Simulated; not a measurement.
## Which starts lead to the lowest La4NbO3 cell?

Theory: DFT PBE, scalar-relativistic, plane waves, PAW. The screen uses 420 eV, coarse Γ-centred meshes (up to 0.6 Å⁻¹ on the start cell), Gaussian smearing of 0.2 eV, tolerances of 0.08 eV/Å and 0.8 GPa and 16 steps at most, with the symmetry of each start kept. No spin polarisation. Energies are free energies per atom, good to about 0.1 eV/atom between metallic cells, end volumes are rough, and groups of ends are read at 0.1 Å.

The candidates are structure types from databases with the species swapped, cells proposed by chemical analogy and random cells on Wyckoff sites, with guessed sizes.

```csv
#,made from,sites,V start (Å³/atom)
1,VCu3Se4 cell (P-43m),La 4e; Nb 1b; O 3c,21.8
2,random sites (P-6m2),"La 3j, 1d; Nb 1a; O 2i, 1b",22.2
3,SnTe4Pb3 cell (P4/mmm),"La 2g, 1c, 1d; Nb 1a; O 2h, 1b",22.1
4,random sites (R-3m),"La 3a, 9e; Nb 3b; O 9d",23.3
5,Cd4TeSe3 cell (Pmm2),"La 2g, 1c, 1d; Nb 1b; O 2h, 1a",24.4
6,random sites (P-43m),La 4e; Nb 1a; O 3d,20.6
7,random sites (P6/mmm),"La 2e, 2d; Nb 1b; O 2c, 1a",24.9
8,random sites (P4/mmm),"La 4j; Nb 1b; O 1d, 2f",25.0
9,Cd4Te3Se cell (Pmm2),"La 1a, 2h, 1b; Nb 1c; O 2g, 1d",24.7
10,Ca3PbSe4 cell (Pmmm),"La 1c, 2t, 1a; Nb 1e; O 2s, 1g",21.1
11,TlIn3Se4 cell (I422),"La 8j; Nb 2a; O 4c, 2b",22.3
12,proposed by analogy (R-3m),"La 6c, 6c; Nb 3a; O 6c, 3b",19.9
13,proposed by analogy (P4/mmm),"La 1c, 2g, 1d; Nb 1a; O 2h, 1b",19.9
14,RbZn4As3 cell (P4/mmm),"La 4i; Nb 1b; O 2h, 1a",21.8
15,KCd4P3 cell (R-3m),"La 6c, 6c; Nb 3b; O 6c, 3a",21.0
16,AlNi4As3 cell (P-6m2),"La 2g, 2g; Nb 1e; O 1f, 2h",18.7
17,Al4Ni3Pt cell (P4/mmm),"La 2g, 2g; Nb 1c; O 2h, 1d",19.5
18,random sites (P6/mmm),"La 3g, 1a; Nb 1b; O 3f",20.1
19,NbTl3S4 cell (I-43m),La 8c; Nb 2a; O 6b,23.4
20,proposed by analogy (Pm-3m),"La 1a, 3c; Nb 1b; O 3d",19.9
21,random sites (Pm-3m),"La 3d, 1b; Nb 1a; O 3c",21.4
22,random sites (Immm),"La 4h, 4i; Nb 2a; O 4j, 2d",21.5
23,proposed by analogy (P-3m1),"La 2d, 2d; Nb 1b; O 2d, 1a",19.9
24,random sites (P4/mmm),"La 1c, 2f, 1a; Nb 1b; O 2g, 1d",20.9
25,random sites (P-6m2),"La 3k, 1d; Nb 1b; O 1f, 2i",23.6
26,In3GaN4 cell (P3m1),"La 1a, 1a, 1b, 1b; Nb 1a; O 1a, 1b, 1b",18.4
27,random sites (P-6m2),"La 2i, 2h; Nb 1a; O 3j",22.0
28,random sites (Pm-3m),"La 1a, 3c; Nb 1b; O 3d",21.1
```

Q: What does the screen give?

A: The lowest end has space group R-3m (No. 166) and 20.1 Å³/atom; only candidate 12 reaches it. The lowest start before relaxing, candidate 12, is that one. 1 other end lies within 0.1 eV/atom of it, so the top isn't resolved yet.

```csv
#,E start (eV/atom),E end (eV/atom),end group,V end (Å³/atom),finished,same end as
12,0.13,0.00,R-3m,20.1,yes,-
23,0.21,0.02,P-3m1,22.6,yes,-
9,0.43,0.12,Pmm2,24.3,yes,-
5,0.23,0.12,Pmm2,24.3,yes,9
15,0.86,0.13,R-3m,22.4,yes,-
26,1.18,0.14,P3m1,25.0,stopped early,-
10,0.31,0.15,Pmmm,21.7,yes,-
16,1.17,0.18,P-6m2,20.3,yes,-
28,0.23,0.20,Pm-3m,19.6,yes,-
4,0.80,0.20,Pm-3m,19.6,yes,28
20,0.21,0.20,Pm-3m,19.6,yes,28
21,0.24,0.20,Pm-3m,19.6,yes,28
13,0.28,0.22,P4/mmm,20.6,yes,-
3,0.34,0.22,P4/mmm,20.7,yes,13
17,0.55,0.32,P4/mmm,18.4,yes,-
22,2.36,0.32,Immm,22.0,stopped early,-
8,1.22,0.46,P4/mmm,21.5,yes,-
11,0.49,0.48,I422,21.4,yes,-
14,1.40,0.54,P4/mmm,22.5,yes,-
19,1.65,0.66,I-43m,19.0,yes,-
27,3.17,0.74,P-6m2,26.4,yes,-
1,0.98,0.80,P-43m,26.5,yes,-
6,0.93,0.80,P-43m,26.3,yes,1
18,1.84,0.89,P6/mmm,25.8,yes,-
2,2.90,1.18,P-6m2,30.2,stopped early,-
7,2.53,1.90,P6/mmm,31.4,yes,-
25,5.36,1.94,P-6m2,40.5,yes,-
24,4.75,2.24,P4/mmm,48.5,yes,-
```

Energies count from the lowest end; groups are read at 0.1 Å. Cells stopped early, at the step cap or the time limit, are upper bounds. Ends are matched loosely, so a merged end can be a slightly distorted copy, and ends listed apart can be strained forms of one structure.

Where a cell ran without spin, a magnetic state wasn't ruled out. The runs shown took about 52 CPU minutes on Arm Neoverse V1, a shared host. Some structure types and database cells were kept out of the candidates from the start, so a known form may be missing.
